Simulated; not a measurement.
**LaN (PbO type): a single-point run**

Wanted: a converged single-point run for LaN (PbO type), and a check of what comes out. The structure is shown as the input types it.

Program: an electronic-structure code. Level of theory: DFT PBE, scalar-relativistic, plane waves, PAW. These are calculated values, not measurements.

1 further run of the same task is left out (it didn't finish). Runs told in other sessions of the task aren't counted.

### Step 1. Starting point

It takes space group P4/nmm (No. 129, tetragonal). The conventional cell has a = 4.457 Å, b = 4.457 Å, c = 3.771 Å, α = 90.00°, β = 90.00°, γ = 90.00°. La (site symmetry 4mm) has 4 N at 2.43 Å in its first shell of neighbours. Around N (site symmetry -4m2) lie 4 La at 2.43 Å.

As a file:

```xyz
4
Lattice="4.4572 0.0000 0.0000 0.0000 4.4572 0.0000 0.0000 0.0000 3.7714" Properties=species:S:1:pos:R:3 pbc="T T T"
La    2.2286    0.0000    0.9800
La    0.0000    2.2286    2.7914
N     0.0000    0.0000    0.0000
N     2.2286    2.2286    0.0000
```

### Step 2. The calculation

The input, input.yaml:

```yaml
crystal:
  lattice:
    - [4.4572475248, 0.0, 0.0]
    - [0.0, 4.4572475248, 0.0]
    - [0.0, 0.0, 3.7713868758]
  atoms:
    - { symbol: La, position: [0.5, 0.0, 0.2598469653] }
    - { symbol: La, position: [0.0, 0.5, 0.7401530347] }
    - { symbol: "N", position: [0.0, 0.0, 0.0] }
    - { symbol: "N", position: [0.5, 0.5, 0.0] }
basis:
  ecutwfc: "120 eV"
  ecutrho_ratio: 4
kpoints:
  mp_grid: { grid: [8, 8, 10] }
hamiltonian:
  xc: pbe
scf:
  occupations: { method: gaussian, width: 0.05 }
  max_iter: 100
output:
  forces: true
  stress: true
```

On the command line:

```sh
> dft run input.yaml --threads 2 --pin off --max-ram 2662MiB --backend cpu --events-out ev --progress --plain --runs-dir out
```

What happens when this is run?

The program finished normally, with warnings (cutoff below recommended). It gives a pressure of 28 GPa, which is large; a structure far from rest gives such values too, whatever the setting.

In the input, basis.ecutwfc is 120 eV. The basis cutoff is far too low: the plane waves can't represent the orbitals near the cores. The potentials' recommended cutoff is 420 eV.

Run again and compare: set basis.ecutwfc to 420.

Of two timed runs behind this (inputs of 4 atoms), the shorter took 1.1 s of wall time and the longer 24 s, on 2 threads of Arm Neoverse V2. Among them: PBE single point, 24 s. The hosts were shared with other jobs. The program was a development build.
